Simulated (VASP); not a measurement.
# SnTe2 (Cmmm) in VASP: a series of runs, part 2 of 2

VASP 6.6.1.

## Step 4: Relaxation of cell and atoms, PBE

This run uses another cell than the first one, of 31.52 Å³/atom, 0.892 times its volume.

INCAR reads:

```
ALGO = Normal
EDIFF = 1E-6
EDIFFG = -0.04
ENCUT = 600
GGA = PE
IBRION = 2
ISIF = 3
ISMEAR = 0
LASPH = True
LCHARG = False
LREAL = False
LWAVE = False
NELM = 100
NSW = 90
PREC = Accurate
SIGMA = 0.1
```

KPOINTS reads:

```
k-points
0
Gamma
  4 4 4
```

POSCAR reads:

```
SnTe2
1.0
    3.1358370000     -3.1358370000      0.0000000000
    3.1358370000      3.1358370000      0.0000000000
    0.0000000000      0.0000000000      4.8077152900
Sn Te
1 2
Direct
    0.0000000000      0.0000000000      0.5000000000
    0.7500000000      0.2500000000      0.0000000000
    0.2500000000      0.7500000000      0.0000000000
```

Potentials or basis: VASP PAW PBE potentials, release 64 (Sn_d, Te).

Started as:

```sh
$ cat potpaw_PBE.64/Sn_d/POTCAR potpaw_PBE.64/Te/POTCAR > POTCAR
$ mpirun -np 1 vasp_std > vasp.out
```

OUTCAR:

```text
EDIFF = 1E-6
   EDIFFG = -0.04
   ENCUT = 600
   GGA = PE
   IBRION = 2
   ISIF = 3
   ISMEAR = 0
   LASPH = True
   LREAL = False
   NELM = 100
   NSW = 90
   PREC = Accurate

 ion  position               nearest neighbor table
   1  0.000  0.000  0.500-   2 2.87   3 2.87   2 2.87   3 2.87
   2  0.750  0.250  0.000-   1 2.87   1 2.87   3 3.14   3 3.14   3 3.14   3 3.14
   3  0.250  0.750  0.000-   1 2.87   1 2.87   2 3.14   2 3.14   2 3.14   2 3.14

  LATTYP: Found a simple tetragonal cell.
 ALAT       =     4.4347432148
 C/A-ratio  =     1.0841022934

  Lattice vectors:

 A1 = (   3.1358370000,  -3.1358370000,   0.0000000000)
 A2 = (   3.1358370000,   3.1358370000,   0.0000000000)
 A3 = (   0.0000000000,   0.0000000000,   4.8077152900)

Analysis of symmetry for initial positions (statically):
=====================================================================
 Subroutine PRICEL returns:
 Original cell was already a primitive cell.

 Routine SETGRP: Setting up the symmetry group for a
 simple tetragonal supercell.

 Subroutine GETGRP returns: Found  8 space group operations
 (whereof  8 operations were pure point group operations)
 out of a pool of 16 trial point group operations.

The static configuration has the point symmetry D_2h.

Analysis of symmetry for dynamics (positions and initial velocities):
=====================================================================
 Subroutine PRICEL returns:
 Original cell was already a primitive cell.

 Routine SETGRP: Setting up the symmetry group for a
 simple tetragonal supercell.

 Subroutine GETGRP returns: Found  8 space group operations
 (whereof  8 operations were pure point group operations)
 out of a pool of 16 trial point group operations.

The dynamic configuration has the point symmetry D_2h.

 Subroutine INISYM returns: Found  8 space group operations
 (whereof  8 operations are pure point group operations),
 and found     1 'primitive' translations

----------------------------------------------------------------------------------------

                                     Primitive cell

  volume of cell :      94.5531

  direct lattice vectors                    reciprocal lattice vectors
[... 94 lines left out ...]
   TEBEG  =    0.0;   TEEND  =   0.0 temperature during run
   PSTRESS=    0.0 pullay stress
   NELECT =      26.0000    total number of electrons
   NUPDOWN=      -1.0000    fix difference up-down
   EMIN   =  10.00;   EMAX   =-10.00  energy-range for DOS
   EFERMI =   0.00;   METHOD = LEGACY
   ISMEAR =     0;   SIGMA  =   0.10  broadening in eV -4-tet -1-fermi 0-gaus
   EFERMI_NEDOS =   21; number of points for ismear=-14 and -15
   IALGO  =     38    algorithm
   IMIX   =      4    mixing-type and parameters
     AMIX     =   0.40;   BMIX     =  1.00
     AMIX_MAG =   1.60;   BMIX_MAG =  1.00
  volume/ion in A,a.u.               =      31.52       212.69
  Fermi-wavevector in a.u.,A,eV,Ry     =   1.064570  2.011745 15.419596  1.133308
  Thomas-Fermi vector in A             =   2.200092
   LORBIT       =      0    0 simple, 1 ext, 2 COOP (PROOUT), +10 PAW based schemes
   GGA     = PE    functional components
   LHFCALC =     F    Hartree Fock is set to
   AEXX    =    0.0000 exact exchange contribution
   IVDW    =     0    specifies the selected vdW correction
   LEPSILON=     F    determine dielectric tensor
   LRPA    =     F    only Hartree local field effects (RPA)
 conjugate gradient relaxation of ions
 non-spin polarized calculation
 Gauss-broadening in eV      SIGMA  =   0.10
  energy-cutoff  :      600.00
  volume of cell :       94.55
 maximum number of plane-waves:      3184
   NGX = 17   NGY = 17   NGZ = 19

--------------------------------------- Ionic step        1  -------------------------------------------

 number of electron      25.9999997 magnetization

 Free energy of the ion-electron system (eV)
  ---------------------------------------------------
  ext. energy  EPLUGINS =         0.00000000
  ---------------------------------------------------
  free energy    TOTEN  =        -8.83561094 eV

  energy without entropy =       -8.81604175  energy(sigma->0) =       -8.82582635

 E-fermi :   6.7901     XC(G=0):  -9.3462

 val. band max:        6.7828212223   @ k =   0.5000   0.0000   0.0000
 cond. band min:       6.8125899794   @ k =   0.0000   0.0000   0.5000
 fundamental gap:      0.0297687572
 Fermi energy:         6.7900721386

 k-point     1 :       0.0000    0.0000    0.0000
  band No.  band energies     occupation
      1     -14.8458      2.00000
      2     -14.8344      2.00000
      3     -14.7900      2.00000
      4     -14.7794      2.00000
      5     -14.7737      2.00000
      6      -7.0311      2.00000
[... 630 lines left out ...]
--------------------------------------- Ionic step        7  -------------------------------------------

 number of electron      26.0000010 magnetization

 Free energy of the ion-electron system (eV)
  ---------------------------------------------------
  ext. energy  EPLUGINS =         0.00000000
  ---------------------------------------------------
  free energy    TOTEN  =        -9.61357052 eV

  energy without entropy =       -9.60280368  energy(sigma->0) =       -9.60818710

 E-fermi :   5.1182     XC(G=0):  -8.6794

 val. band max:        5.1148512974   @ k =   0.5000   0.2500   0.2500
 cond. band min:       5.1993789913   @ k =   0.2500   0.2500   0.2500
 fundamental gap:      0.0845276939
 Fermi energy:         5.1182463379

 k-point     1 :       0.0000    0.0000    0.0000
  band No.  band energies     occupation
      1     -16.7664      2.00000
      2     -16.7489      2.00000
      3     -16.7439      2.00000
      4     -16.6944      2.00000
      5     -16.6934      2.00000
      6      -7.7750      2.00000
[... 439 lines left out ...]
  FREE ENERGIE OF THE ION-ELECTRON SYSTEM (eV)
  ---------------------------------------------------
  free  energy   TOTEN  =        -9.6135705241 eV

  energy  without entropy=       -9.6028036793  energy(sigma->0) =       -9.60818710

 reached required accuracy - stopping structural energy minimisation
```

CONTCAR:

```text
SnTe2
   1.00000000000000
     3.0463613851278661   -3.3912548393107587    0.0000000000000000
     3.0463613851278661    3.3912548393107587    0.0000000000000000
     0.0000000000000000    0.0000000000000000    5.3735672326384085
  Sn              Te
     1     2
Direct
     0.0000000000000000    0.0000000000000000    0.5000000000000000
     0.7431475095121783    0.2568524904878217    1.0000000000000000
     0.2568524904878217    0.7431475095121783    0.0000000000000000

  0.00000000E+00  0.00000000E+00  0.00000000E+00
  0.00000000E+00  0.00000000E+00  0.00000000E+00
  0.00000000E+00  0.00000000E+00  0.00000000E+00
```

It took 2 min on 1 thread of Intel Xeon Platinum 8259CL at 2.50GHz (Skylake/Cascade Lake), shared host; peak memory 0.25 GiB.

Results:

| Quantity | Value |
| --- | --- |
| Free energy | -9.6136 eV |
| Relaxed volume | 37.01 Å³/atom |
| Relaxed cell | a = 4.559 Å, b = 4.559 Å, c = 5.374 Å, α = 90.00°, β = 90.00°, γ = 96.13° |
| Space group after relaxing (to 0.05 Å) | Cmmm (No. 65) |
| Energy gained by relaxing | 259.3 meV/atom |
| Ionic steps | 7 |
| Pressure after relaxing | 0.1 GPa |
| Largest force after relaxing | 0.024 eV/Å |
| Band gap on the k mesh | none (metal or under the smearing width) |

Forces on the atoms (eV/Å):
```
Sn   0.000  0.000  0.000
Te   0.000  0.024  0.000
Te   0.000 -0.024  0.000
```

Step by step:
```csv
step,energy change (eV),largest force (eV/Å),pressure (GPa),volume (Å³)
1,0.0000,1.1145,9.40,94.55
2,-0.6092,0.2128,-2.44,121.82
3,-0.6540,0.0132,-0.71,114.17
4,-0.7712,0.0292,-0.64,113.28
5,-0.7730,0.0376,-0.58,113.18
6,-0.7731,0.0399,-0.57,113.15
7,-0.7780,0.0240,0.05,111.03
```

Final structure:
```xyz
3
Lattice="3.0464 -3.3913 0.0000 3.0464 3.3913 0.0000 0.0000 0.0000 5.3736" Properties=species:S:1:pos:R:3 pbc="T T T"
Sn    0.0000    0.0000    2.6868
Te    3.0464   -1.6491    5.3736
Te    3.0464    1.6491    0.0000
```

Caveat: the volume moved by over 15 % at a fixed basis, so the end points are rough. Spin-orbit coupling is left out, which matters for the levels of Te.

## Step 5: Single point, PBE

This run uses another cell than the first one, of 31.52 Å³/atom, 0.892 times its volume.

INCAR reads:

```
SYSTEM = SnTe2
PREC = Accurate ; ENCUT = 520
EDIFF = 1E-6 ; ISMEAR = 0
SIGMA = 0.1 ; LREAL = .False.
LASPH = .True. ; NELM = 100
ALGO = Fast ; ISIF = 2
LWAVE = .False. ; LCHARG = .False.
GGA = PE ; NBANDS = 20
```

KPOINTS reads:

```
regular mesh
0
Gamma
  4 4 4
  0 0 0
```

POSCAR is that of step 4.

Started as:

```sh
$ cat potpaw_PBE.64/Sn_d/POTCAR potpaw_PBE.64/Te/POTCAR > POTCAR
$ mpirun -np 1 vasp_std > vasp.out
```

Wall time 29 s (1 thread of Intel Xeon Platinum 8259CL at 2.50GHz (Skylake/Cascade Lake), shared host); peak memory 0.22 GiB.

The run converged. Its results:

- Free energy: -8.8355 eV
- Pressure: 9.4 GPa
- Largest force: 1.114 eV/Å
- Band gap on the k mesh: none (metal or under the smearing width)

Forces in eV/Å, atoms in the order of the input:
```
Sn   0.000  0.000  0.000
Te   0.000  1.114  0.000
Te   0.000 -1.114  0.000
```

Stress tensor (GPa, compression positive):
```
 3.73  0.00  0.00
 0.00  8.28  0.00
 0.00  0.00 16.13
```

Levels at points of the mesh, in eV from the Fermi level:
| k point | band 10 | band 11 | band 12 | band 13 | band 14 | band 15 | band 16 | band 17 |
| --- | --- | --- | --- | --- | --- | --- | --- | --- |
| (0.00, 0.00, 0.00) | -4.17 | -3.37 | -0.56 | -0.18 | 0.90 | 2.00 | 3.01 | 3.76 |
| (0.50, 0.00, 0.00) | -2.78 | -2.43 | -2.32 | -2.12 | -1.47 | -0.01 | 3.34 | 4.73 |
| (0.50, 0.50, 0.00) | -3.75 | -3.07 | -2.14 | 0.10 | 0.81 | 2.23 | 3.18 | 3.34 |
| (0.00, 0.00, 0.50) | -4.05 | -2.85 | 0.02 | 1.12 | 1.69 | 1.76 | 2.56 | 3.77 |
| (0.50, 0.00, 0.50) | -2.91 | -2.03 | -1.99 | -1.75 | 0.45 | 1.14 | 4.19 | 4.70 |
| (0.50, 0.50, 0.50) | -5.75 | -4.52 | -1.43 | -0.82 | 3.23 | 3.40 | 4.96 | 5.20 |

Caveat: forces of over 1 eV/Å show positions far from the minimum, so gaps and moduli don't describe the material at rest. The run has no spin-orbit coupling, so splittings on Te are missing.

## Step 6: Summary

```csv
task,cell,k mesh,cutoff (eV),gap on the mesh (eV),pressure (GPa),largest force (eV/Å)
single point,"Cmmm, 35.34 Å³/atom",10 × 10 × 10,520,none,0.0,0.01
single point,"Cmmm, 37.1 Å³/atom",4 × 4 × 4,520,none,0.0,0.01
relaxation of cell and atoms,relaxed,4 × 4 × 4,600,none,0.1,0.02
single point,"Cmmm, 31.52 Å³/atom",4 × 4 × 4,520,none,9.4,1.11
```

Alike in all rows: level PBE; potentials or basis VASP PAW PBE potentials, release 64 (Sn_d, Te); no spin polarisation; smearing gaussian 0.1 eV.

Every run on the cell as given and a fine mesh finds a metal.

Caveats: the volume moved by over 15 % at a fixed basis, so the end points are rough (some runs); forces of over 1 eV/Å show positions far from the minimum, so gaps and moduli don't describe the material at rest (some runs).

Total energies depend on the potentials used, so only differences within one code and one set of settings carry meaning.
